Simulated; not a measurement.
Input

```yaml
crystal:
  lattice:
    - [-1.6703412711, 1.6703412711, 1.6703412711]
    - [1.6703412711, -1.6703412711, 1.6703412711]
    - [1.6703412711, 1.6703412711, -1.6703412711]
  atoms:
    - { symbol: Ta, position: [0.0, 0.0, 0.0] }
hamiltonian:
  xc: rpbe
  pseudopotentials:
    kind: paw
    paw:
      Ta: "pseudopotentials/Ta.paw"
basis:
  ecutwfc: 420
  fft_grid_basis: typed
kpoints:
  mp_grid: { grid: [22, 22, 22], shift: [0, 0, 0] }
magnetization:
  spin_polarized: false
scf:
  occupations: { method: fermi_dirac, width: 0.1 }
```

Output

```
Engine: dft, x86_64-unknown-linux-gnu
Pseudopotentials: kind: paw
Pseudopotential: Ta, paw, valence charge 13, recommended cutoff 420 eV (normal) 
Functional definition: RPBE
  parameter kappa = 0.804
  parameter beta = 0.06672455060314922
  exchange = rpbe_x(kappa = kappa, mu = beta*pi^2/3)
  correlation = pbe_c(beta = beta)
Crystal: 1 atoms, lattice volume = 18.641 Å³
Basis set: ecut = 420 eV, 369 PW (Γ)
Bands: 11, of which v1, the nominal top of the filled ones, is band 7 counted from 1 (6 counted from 0)
Symmetry: 48 space group operations
Space group: Im-3m (ITA 229), of the structure as read, at distance tolerance 2.7e-5 Å
k-points: 328 of 10648
Non-local potential: Ta, projectors of the file, l = 0: 3, l = 1: 2, l = 2: 2, l = 3: 1
PAW form: soft (Blöchl's): semilocal exchange-correlation on the pseudo side does not see the compensation charge
PAW frozen core: Ta, regenerated for the run's functional, and the local potential with it (the file was generated under x = pbe(κ = 0.804, μ = 0.2195149727645171), c = pbe(β = 0.06672455060314922))
PAW one-centre angular grid: Ta, 590 points (default); XC on 64 Gauss nodes
Initial density: superposition of atomic densities (neutral atoms: chi_scale 0, normalization atom), corrected by the library's trained network
Initial wavefunctions: pseudopotential atomic-orbital guess
Functional: x = rpbe, c = pbe(β = 0.06672455060314922)
SCF iter   1: F=—  HF=-9944.826154 eV  |F-HF|=—  |Δ(HF+E_count)|=         —  Δρ=2.72e-3  dr2=4.61e-4  ethr=1.77e-3  ⟨swp⟩=5.1  Hψ=20075  notcnv=0
SCF iter   2: F=—  HF=-9944.826246 eV  |F-HF|=—  |Δ(HF+E_count)|=   9.24e-5  Δρ=1.45e-3  dr2=1.45e-4  ethr=3.55e-6  ⟨swp⟩=2.5  Hψ=7881  notcnv=0
SCF iter   3: F=—  HF=-9944.826385 eV  |F-HF|=—  |Δ(HF+E_count)|=   1.39e-4  Δρ=2.53e-4  dr2=4.16e-6  ethr=1.11e-6  ⟨swp⟩=2.0  Hψ=5733  notcnv=0
SCF iter   4: F=—  HF=-9944.826382 eV  |F-HF|=—  |Δ(HF+E_count)|=   2.79e-6  Δρ=8.88e-5  dr2=4.31e-7  ethr=3.20e-8  ⟨swp⟩=1.2  Hψ=3848  notcnv=0
iter 5 did not close the SCF: its close was put off for the readings that it lacked (scf_convergence_deferred on its scf_iter line)
SCF iter   5: F=-9944.826382 eV  HF=-9944.826382 eV  |F-HF|=9.50e-9  |Δ(HF+E_count)|=   1.52e-7  Δρ=1.72e-5  dr2=1.73e-8  ethr=3.31e-9  ⟨swp⟩=1.9  Hψ=4822  notcnv=0
SCF iter   6: F=-9944.826382 eV  HF=-9944.826382 eV  |F-HF|=6.18e-11  |Δ(HF+E_count)|=   7.10e-9  Δρ=8.83e-7  dr2=8.20e-11  ethr=1.33e-10  ⟨swp⟩=1.0  Hψ=10485  notcnv=0
SCF 1 converged in 6 iterations: F = -9944.826382 eV  dr2 = 8.20e-11
SCF converged after 6 iterations
Free energy (F): -9944.826382 eV
Harris-Foulkes:  -9944.826382 eV  (|F-HF|=6.18e-11)
Internal energy: -9944.781445 eV  (E = F + TS)
E sigma→0 (E₀):  -9944.803913 eV
Entropy (-TS):   -0.044938 eV (-44.938 meV/atom)
Fermi energy:    18.030355 eV
--- Per-component energies (eV) ---
  E_band       = -112.014601
  E_kinetic    = 365.098473
  E_local      = -566.262613  (includes V_loc(G=0)·N_el)
  E_nonlocal   = 13.607873
  E_hartree    = 195.486498
  E_xc         = -218.462666
  E_vxc        = -203.501865  (∫ρ·V_xc dr)
  E_paw        = -8408.710697  (= ΣΔE_a)
  E_vpaw       = -111.929396  (= ΣTr[D̂ρ^β])
  E_aug_tail   = 0.000150  (compensation charges beyond the density's cutoff)
  E_ewald      = -1325.510636
  E_core_change = -0.027827  (= ΣΔE_core)
  E_smearing   = -0.044938  (= −TS)
  E_closure    = 0.000000  (closes the sum)
  Σ components = -9944.826382   (vs F -9944.826382, Δ=0.00e0)
```

The run behind this took 5.1 s (wall time) on one thread (processor not recorded). The program was a development build.
